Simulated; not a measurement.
Level of theory: DFT PBE, scalar-relativistic, plane waves, PAW. Settings: cutoff 420 eV, Γ-centred meshes spaced at most about 0.3 Å⁻¹, and about 0.25 Å⁻¹ or finer for metals (2π included), Gaussian smearing. No spin polarisation.

Temperature and zero-point effects are left out.

**Question.** Which of these relaxed structures of Cd3TeS2 is the lowest in energy?
A. Space group P4/mmm (No. 123), tetragonal, a = 3.460 Å, c = 11.222 Å. Cd on a site of symmetry 4/mmm is surrounded by 8 S at 3.02 Å, 2 Cd at 3.20 Å and 4 Cd at 3.46 Å; around Cd on a site of symmetry 4mm lie 4 S at 2.83 Å, 1 Cd at 3.20 Å, 4 Te at 3.44 Å and 4 Cd at 3.46 Å; Te has 8 Cd at 3.44 Å, 4 Te at 3.46 Å and 2 S at 3.84 Å; around S lie 4 Cd at 2.83 Å, 4 Cd at 3.02 Å, 5 S at 3.46–3.53 Å and 1 Te at 3.84 Å.
B. Space group P-3m1 (No. 164), trigonal, a = 4.010 Å, c = 10.034 Å. Around Cd on a site of symmetry 3m lie 3 S at 2.77 Å and 3 Te at 3.02 Å; Cd on a site of symmetry -3m is surrounded by 6 S at 2.79 Å; Te is surrounded by 6 Cd at 3.02 Å; S is surrounded by 6 Cd at 2.77–2.79 Å.
C. Space group P4/mmm (No. 123), tetragonal, a = 5.312 Å, c = 5.866 Å. Cd on a site of symmetry 4mm is surrounded by 1 Cd at 2.80 Å, 1 Cd at 3.06 Å and 4 S at 3.07 Å; Cd on a site of symmetry 4/mmm has 2 Te at 2.93 Å; Te has 4 S at 2.66 Å and 2 Cd at 2.93 Å; S is surrounded by 2 Te at 2.66 Å and 4 Cd at 3.07 Å.

**Answer.** B. The next of these, A, lies 0.39 eV/atom higher. Counting S or Te atoms around Cd (for each partner element, those within 1.25 times its shortest distance or 1.15 times the sum of covalent radii, where it is the nearest in units of that sum or under 1.3; the shortest distance is added where it exceeds 1.18 times the sum of covalent radii; a slash parts the counts of unlike sites): B has Cd 6; A has Cd 8/8 from 3.0 Å; C has Cd 2/4 from 3.1 Å. All come from invented guesses.

These runs have no spin–orbit coupling, which can matter for Te. Cells relaxed within their symmetry can be saddle points. Some types were kept out of the candidates beforehand, so the set may lack a known form.
